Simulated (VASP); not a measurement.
# PbSe (Fm-3m) in VASP: single point with PBE+D3(BJ)

Aim: the single point of PbSe with PBE+D3(BJ).

All numbers are computed with VASP 6.6.1; they aren't measurements. Logs are shortened: lines on timing, memory, paths and dates and some standing lists are left out, and cuts for length are marked.

**Measured values to compare with.**

From a printed reference work, monograph, for a bulk crystal of PbSe at 300 K: band gap 0.28 eV (direct).

How close the calculation comes is told below.

### Step 1. The cell of the first run

It takes space group Fm-3m (No. 225, cubic). Conventional cell: a = 6.134 Å, b = 6.134 Å, c = 6.134 Å, α = 90.00°, β = 90.00°, γ = 90.00°. Pb (site symmetry m-3m) has 6 Se at 3.07 Å within 4.0 Å. Within 4.0 Å of Se (site symmetry m-3m) lie 6 Pb at 3.07 Å.

### Step 2. Single point, PBE+D3(BJ), collinear spin, zero start

Input file INCAR:

```
SYSTEM = PbSe
PREC     = Accurate       ! precision mode
ENCUT    = 500            ! plane-wave cutoff, eV
EDIFF    = 1E-6           ! SCF threshold, eV
ISMEAR   = 0              ! smearing method
SIGMA    = 0.01           ! smearing width, eV
LREAL    = .False.        ! projectors in reciprocal space
LASPH    = .True.         ! aspherical terms in the spheres
NELM     = 200            ! most SCF steps
ALGO     = Normal         ! electronic algorithm
ISIF     = 2              ! what is computed and relaxed
LWAVE    = .False.        ! write WAVECAR
LCHARG   = .True.         ! write CHGCAR
ISPIN    = 2              ! spin polarisation
MAGMOM   = 0 0            ! initial moments
LORBIT   = 11             ! projections on sites
GGA      = PE             ! functional
IVDW     = 12             ! dispersion correction
LELF     = .True.         ! ELF
LVHAR    = .True.       
NBANDS   = 21             ! bands
GGA_COMPAT= .False.
```

Input file KPOINTS:

```
regular mesh
0
Gamma
  10 10 10
  0 0 0
```

Input file POSCAR:

```
PbSe
1.0
    0.0000000000      3.0671009925      3.0671009925
    3.0671009925      0.0000000000      3.0671009925
    3.0671009925      3.0671009925      0.0000000000
Pb Se
1 1
Direct
    0.0000000000      0.0000000000      0.0000000000
    0.5000000000      0.5000000000      0.5000000000
```

Potentials or basis: VASP PAW PBE potentials, release 64 (Pb_d, Se).

On the command line:

```sh
> cat potpaw_PBE.64/Pb_d/POTCAR potpaw_PBE.64/Se/POTCAR > POTCAR
> mpirun -np 1 vasp_std > vasp.out
```

OUTCAR:

```text
SYSTEM = PbSe
   PREC = Accurate
   ENCUT = 500
   EDIFF = 1E-6
   ISMEAR = 0
   LREAL = .False.
   LASPH = .True.
   NELM = 200
   ISIF = 2
   ISPIN = 2
   LORBIT = 11
   GGA = PE
   IVDW = 12
 IVDW          = 12

 ion  position               nearest neighbor table
   1  0.000  0.000  0.000-   2 3.07   2 3.07   2 3.07   2 3.07   2 3.07   2 3.07
   2  0.500  0.500  0.500-   1 3.07   1 3.07   1 3.07   1 3.07   1 3.07   1 3.07

  LATTYP: Found a face centered cubic cell.
 ALAT       =     6.1342019850

  Lattice vectors:

 A1 = (   0.0000000000,   3.0671009925,   3.0671009925)
 A2 = (   3.0671009925,   0.0000000000,   3.0671009925)
 A3 = (   3.0671009925,   3.0671009925,   0.0000000000)

Analysis of symmetry for initial positions (statically):
=====================================================================
 Subroutine PRICEL returns:
 Original cell was already a primitive cell.

 Routine SETGRP: Setting up the symmetry group for a
 face centered cubic supercell.

 Subroutine GETGRP returns: Found 48 space group operations
 (whereof 48 operations were pure point group operations)
 out of a pool of 48 trial point group operations.

The static configuration has the point symmetry O_h .

Analysis of symmetry for dynamics (positions and initial velocities):
=====================================================================
 Subroutine PRICEL returns:
 Original cell was already a primitive cell.

 Routine SETGRP: Setting up the symmetry group for a
 face centered cubic supercell.

 Subroutine GETGRP returns: Found 48 space group operations
 (whereof 48 operations were pure point group operations)
 out of a pool of 48 trial point group operations.

The dynamic configuration has the point symmetry O_h .

Analysis of structural, dynamic, and magnetic symmetry:
=====================================================================
 Subroutine PRICEL returns:
 Original cell was already a primitive cell.

 Routine SETGRP: Setting up the symmetry group for a
 face centered cubic supercell.

 Subroutine GETGRP returns: Found 48 space group operations
 (whereof 48 operations were pure point group operations)
 out of a pool of 48 trial point group operations.

The overall configuration has the point symmetry O_h .

 Subroutine INISYM returns: Found 48 space group operations
 (whereof 48 operations are pure point group operations),
 and found     1 'primitive' translations

----------------------------------------------------------------------------------------

                                     Primitive cell

  volume of cell :      57.7051

  direct lattice vectors                    reciprocal lattice vectors
     0.000000000  3.067100992  3.067100992    -0.163020390  0.163020390  0.163020390
     3.067100992  0.000000000  3.067100992     0.163020390 -0.163020390  0.163020390
     3.067100992  3.067100992  0.000000000     0.163020390  0.163020390 -0.163020390

  length of vectors
     4.337535821  4.337535821  4.337535821     0.282359598  0.282359598  0.282359598

  position of ions in fractional coordinates (direct lattice)
     0.000000000  0.000000000  0.000000000
     0.500000000  0.500000000  0.500000000

  ion indices of the primitive-cell ions
   primitive index   ion index
                 1           1
                 2           2

----------------------------------------------------------------------------------------

 KPOINTS: regular mesh

Automatic generation of k-mesh.
 Grid dimensions read from file:
 generate k-points for:   10   10   10

 Generating k-lattice:

  Cartesian coordinates                     Fractional coordinates (reciprocal lattice)
    -0.016302039  0.016302039  0.016302039     0.100000000  0.000000000  0.000000000
     0.016302039 -0.016302039  0.016302039     0.000000000  0.100000000  0.000000000
     0.016302039  0.016302039 -0.016302039     0.000000000  0.000000000  0.100000000

  Length of vectors
     0.028235960  0.028235960  0.028235960

  Shift w.r.t. Gamma in fractional coordinates (k-lattice)
     0.000000000  0.000000000  0.000000000

 Subroutine IBZKPT returns following result:
 ===========================================

 Found     47 irreducible k-points:

 Following reciprocal coordinates:
            Coordinates               Weight
  0.000000  0.000000  0.000000      1.000000
  0.100000  0.000000  0.000000      8.000000
  0.200000  0.000000  0.000000      8.000000
  0.300000  0.000000  0.000000      8.000000
  0.400000  0.000000  0.000000      8.000000
  0.500000  0.000000  0.000000      4.000000
[... 16 lines left out ...]
  0.300000  0.300000  0.000000      6.000000
  0.400000  0.300000  0.000000     24.000000
 [... further k-points ...]
   k-points           NKPTS =     47   k-points in BZ     NKDIM =     47   number of bands    NBANDS=     21
   number of dos      NEDOS =    301   number of ions     NIONS =      2
   total plane-waves  NPLWV =  32768
   dimension x,y,z NGX =    32 NGY =   32 NGZ =   32
   dimension x,y,z NGXF=    64 NGYF=   64 NGZF=   64
   ions per type =               1   1
   NGX,Y,Z   is equivalent  to a cutoff of  12.26, 12.26, 12.26 a.u.
   NGXF,Y,Z  is equivalent  to a cutoff of  24.53, 24.53, 24.53 a.u.
 SYSTEM =  PbSe
   PREC   = accura    normal or accurate (medium, high low for compatibility)
   ISTART =      0    job   : 0-new  1-cont  2-samecut
   ICHARG =      2    charge: 1-file 2-atom 10-const
   ISPIN  =      2    spin polarized calculation?
   LNONCOLLINEAR =      F non collinear calculations
   LSORBIT =      F    spin-orbit coupling
   LASPH  =      T    aspherical Exc in radial PAW
   ENCUT  =  500.0 eV  36.75 Ry    6.06 a.u.   7.91  7.91  7.91*2*pi/ulx,y,z
   NELM   =    200;   NELMIN=  2; NELMDL= -5     # of ELM steps
   EDIFF  = 0.1E-05   stopping-criterion for ELM
   LREAL  =      F    real-space projection
   EDIFFG = 0.1E-04   stopping-criterion for IOM
   NSW    =      0    number of steps for IOM
   IBRION =     -1    ionic relax: 0-MD 1-quasi-New 2-CG
   NFREE  =      0    steps in history (QN), initial steepest desc. (CG)
   ISIF   =      2    stress and relaxation
   ISYM   =      2    0-nonsym 1-usesym 2-fastsym
   POTIM  = 0.5000    time-step for ionic-motion
   TEBEG  =    0.0;   TEEND  =   0.0 temperature during run
   PSTRESS=    0.0 pullay stress
   NELECT =      20.0000    total number of electrons
   NUPDOWN=      -1.0000    fix difference up-down
   EMIN   =  10.00;   EMAX   =-10.00  energy-range for DOS
   EFERMI =   0.00;   METHOD = LEGACY
   ISMEAR =     0;   SIGMA  =   0.01  broadening in eV -4-tet -1-fermi 0-gaus
   EFERMI_NEDOS =   21; number of points for ismear=-14 and -15
   IALGO  =     38    algorithm
   IMIX   =      4    mixing-type and parameters
     AMIX     =   0.40;   BMIX     =  1.00
     AMIX_MAG =   1.60;   BMIX_MAG =  1.00
  volume/ion in A,a.u.               =      28.85       194.71
  Fermi-wavevector in a.u.,A,eV,Ry     =   1.149953  2.173096 17.992234  1.322392
  Thomas-Fermi vector in A             =   2.286620
   LORBIT       =     11    0 simple, 1 ext, 2 COOP (PROOUT), +10 PAW based schemes
   GGA     = PE    functional components
   LHFCALC =     F    Hartree Fock is set to
   AEXX    =    0.0000 exact exchange contribution
   IVDW    =    12    specifies the selected vdW correction
   LEPSILON=     F    determine dielectric tensor
   LRPA    =     F    only Hartree local field effects (RPA)
 spin polarized calculation
 Gauss-broadening in eV      SIGMA  =   0.01
  energy-cutoff  :      500.00
  volume of cell :       57.71
 maximum number of plane-waves:      1477
   NGX = 15   NGY = 15   NGZ = 15

 number of electron      19.9999998 magnetization      -0.0000000

 number of electron      19.9999998 magnetization       0.0000000

 Free energy of the ion-electron system (eV)
  ---------------------------------------------------
  ext. energy  EPLUGINS =         0.00000000
  ---------------------------------------------------
  free energy    TOTEN  =        -8.18275586 eV

  energy without entropy =       -8.18275586  energy(sigma->0) =       -8.18275586

 E-fermi :   5.0357     XC(G=0):  -9.5007

 val. band max:        4.9868673606   @ k =   0.5000   0.0000   0.0000
 cond. band min:       5.2989594334   @ k =   0.5000   0.0000   0.0000
 fundamental gap:      0.3120920728
 Fermi energy:         5.0356835443

 spin component 1

 k-point     1 :       0.0000    0.0000    0.0000
  band No.  band energies     occupation
      1     -11.8355      1.00000
      2     -11.8355      1.00000
      3     -11.8355      1.00000
      4     -11.8311      1.00000
      5     -11.8311      1.00000
      6      -8.5489      1.00000
[... 13 lines left out ...]
     20      13.9823      0.00000
     21      24.9890      0.00000
[... 529 lines left out ...]
 k-point    24 :       0.4000    0.3000    0.0000
  band No.  band energies     occupation
      1     -11.9149      1.00000
      2     -11.8469      1.00000
      3     -11.8204      1.00000
      4     -11.8029      1.00000
      5     -11.8003      1.00000
      6      -7.4812      1.00000
[... 13 lines left out ...]
     20      18.8147      0.00000
     21      19.7223      0.00000

 [... further k-points ...]

 spin component 2

 k-point     1 :       0.0000    0.0000    0.0000
  band No.  band energies     occupation
      1     -11.8355      1.00000
      2     -11.8355      1.00000
      3     -11.8355      1.00000
      4     -11.8311      1.00000
      5     -11.8311      1.00000
      6      -8.5489      1.00000
[... 13 lines left out ...]
     20      13.9823      0.00000
     21      24.9889      0.00000
[... 529 lines left out ...]
 k-point    24 :       0.4000    0.3000    0.0000
  band No.  band energies     occupation
      1     -11.9149      1.00000
      2     -11.8469      1.00000
      3     -11.8204      1.00000
      4     -11.8029      1.00000
      5     -11.8002      1.00000
      6      -7.4812      1.00000
[... 13 lines left out ...]
     20      18.8147      0.00000
     21      19.7223      0.00000

 [... further k-points ...]

------------------------ aborting loop because EDIFF is reached ----------------------------------------

 Edisp (eV)   -0.73183

 E8    (eV) :    -0.3415

  FORCE on cell =-STRESS in cart. coord.  units (eV):
  Direction    XX          YY          ZZ          XY          YZ          ZX
  --------------------------------------------------------------------------------------
  -------------------------------------------------------------------------------------
  Total      -0.00778    -0.00778    -0.00778     0.00000    -0.00000    -0.00000
  in kB      -0.21603    -0.21603    -0.21603     0.00000    -0.00000    -0.00000
  external pressure =       -0.22 kB  Pullay stress =        0.00 kB

 VOLUME and BASIS-vectors are now :
 -----------------------------------------------------------------------------
  energy-cutoff  :      500.00
  volume of cell :       57.71
      direct lattice vectors                 reciprocal lattice vectors
     0.000000000  3.067100992  3.067100992    -0.163020390  0.163020390  0.163020390
     3.067100992  0.000000000  3.067100992     0.163020390 -0.163020390  0.163020390
     3.067100992  3.067100992  0.000000000     0.163020390  0.163020390 -0.163020390

 POSITION                                       TOTAL-FORCE (eV/Angst)
 -----------------------------------------------------------------------------------
      0.00000      0.00000      0.00000         0.000000      0.000000     -0.000000
      3.06710      3.06710      3.06710         0.000000     -0.000000      0.000000
 -----------------------------------------------------------------------------------
    total drift:                                0.000000     -0.000000     -0.000000

  FREE ENERGIE OF THE ION-ELECTRON SYSTEM (eV)
  ---------------------------------------------------
  free  energy   TOTEN  =        -8.9145891749 eV

  energy  without entropy=       -8.9145891749  energy(sigma->0) =       -8.91458917

 total charge

# of ion       s       p       d       tot
------------------------------------------
    1        1.477   0.532   9.841  11.850
    2        1.466   2.334   0.017   3.817
--------------------------------------------------
tot          2.943   2.866   9.858  15.667

 magnetization (x)

# of ion       s       p       d       tot
------------------------------------------
    1        0.000   0.000  -0.000   0.000
    2       -0.000   0.000   0.000   0.000
--------------------------------------------------
tot          0.000   0.000  -0.000   0.000
```

Wall time 52 s (1 thread of Intel Xeon (Emerald Rapids), shared host); peak memory 0.26 GiB.

Results:

```
Free energy                                           : -8.9146 eV
Pressure                                              : 0.0 GPa
Band gap on the k mesh                                : 0.31 eV
Net moment                                            : 0.00 μB per cell
Valence electrons inside the program's atomic spheres : Pb 11.85; Se 3.82
Dispersion energy per atom                            : -0.366 eV
```

Caveat: spin-orbit coupling is left out, which moves the levels of the heavy elements.

### Step 3. How close it comes

Step 2. A measured gap of PbSe is 0.28 eV (direct; 300 K; a printed reference work, monograph); the calculated 0.31 eV misses it by +0.03 eV. 2 values of this kind are on record (0.15 to 0.28 eV); this one was drawn at random. Spin-orbit coupling on Pb, Se is left out. The value is that of PBE+D3(BJ) on a finite k mesh, which can miss the band edges, without temperature or zero-point motion.
